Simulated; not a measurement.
# Cs2IrF6: input and output

Input file of the program:

```yaml
crystal:
  lattice:
    - [3.046473, 5.276645, 0.0]
    - [-3.046473, 5.276645, 0.0]
    - [0.0, 0.0, 4.891151]
  atoms:
    - { symbol: Ir, position: [0.0, 0.0, 0.5] }
    - { symbol: Cs, position: [0.6667, 0.6666, 0.20338] }
    - { symbol: Cs, position: [0.3333, 0.3334, 0.79662] }
    - { symbol: F, position: [0.15652, 0.15648, 0.2798] }
    - { symbol: F, position: [0.687, 0.15652, 0.2798] }
    - { symbol: F, position: [0.15648, 0.687, 0.2798] }
    - { symbol: F, position: [0.313, 0.84352, 0.7202] }
    - { symbol: F, position: [0.84352, 0.84348, 0.7202] }
    - { symbol: F, position: [0.84348, 0.313, 0.7202] }
  symmetry: { tolerance: 0.0003 }
kpoints:
  mp_grid: { grid: [5, 5, 5], shift: [0, 0, 0] }
  band_path:
    path:
      - [0.0, 0.0, 0.0]
      - [0.49999998, 0.50000001, 0.0]
      - [0.33333332, 0.66666669, 0.0]
      - [0.0, 0.0, 0.0]
      - [0.0, 0.0, 0.5]
      - [0.49999998, 0.50000001, 0.5]
      - [0.33333332, 0.66666669, 0.5]
      - [0.0, 0.0, 0.5]
      - [0.49999998, 0.50000001, 0.5]
      - [0.49999998, 0.50000001, 0.0]
      - [0.33333332, 0.66666669, 0.5]
    npoints: 6
magnetization:
  spin_polarized: false
scf:
  occupations: { method: cold, width: 0.073 }
  lower_state_search: "off"
  max_iter: 200
hamiltonian:
  pseudopotentials: { kind: paw }
  xc: pbe
basis:
  ecutwfc: 420
  fft_grid_basis: typed
output:
  forces: true
  stress: true
  eigenvalues: true
  bader: true
  populations: true
  elf: true
  write_potential: true
  volumetric_format: npy
  dos:
    e_range: [-12, 8]
    de: 0.05
    projected: { site_lists: { Cs: [Cs], F: [F], Ir: [Ir] } }
checkpoint:
  read: saved_state
```

The saved state is an earlier solution for the same cell, perhaps on another mesh. 

Parts of the output:

```
Free energy (F): -28129.8674 eV
Harris-Foulkes:  -28129.8674 eV  (|F-HF|=6.07e-9)
Internal energy: -28129.8711 eV  (E = F + TS)
E sigma→0 (E₀):  -28129.8686 eV
Entropy (-TS):   0.0037 eV (0.409 meV/atom)
Fermi energy:    5.7552 eV
--- Forces (eV/Å), atoms counted from 1 ---
  atom   1  Ir     0.0000     0.0000     0.0000
  atom   2  Cs     0.0000     0.0000     0.0367
  atom   3  Cs     0.0000     0.0000    -0.0367
  atom   4  F      0.0000    -0.2526     0.1168
  atom   5  F      0.2187     0.1263     0.1168
  atom   6  F     -0.2187     0.1263     0.1168
  atom   7  F     -0.2187    -0.1263    -0.1168
  atom   8  F      0.0000     0.2526    -0.1168
  atom   9  F      0.2187    -0.1263    -0.1168
--- Stress (GPa, compression-positive) ---
        3.1295       0.0000       0.0000
        0.0000       3.1295       0.0000
        0.0000       0.0000       3.1075
  P = ⅓ Tr σ = 3.1222 GPa (31.222 kbar)
--- Löwdin populations: 9 sites ---
  site symbol       q [e]
     0     Ir     15.2720
     1     Cs      8.1377
     2     Cs      8.1377
     3      F      7.5271
     4      F      7.5271
     5      F      7.5271
     6      F      7.5271
     7      F      7.5271
     8      F      7.5271
  spilling = 0.0038 (of n_electrons = 77.0000)
```

Origin: a known structure type with other elements, at an estimated volume, so it need not be a known compound. Caveats: many states at the Fermi level without spin polarisation, so a magnetic state may lie lower.

Run time: the run behind this (9 atoms in its input) took 58 s of wall time on one thread (processor not recorded). The program was a development build.
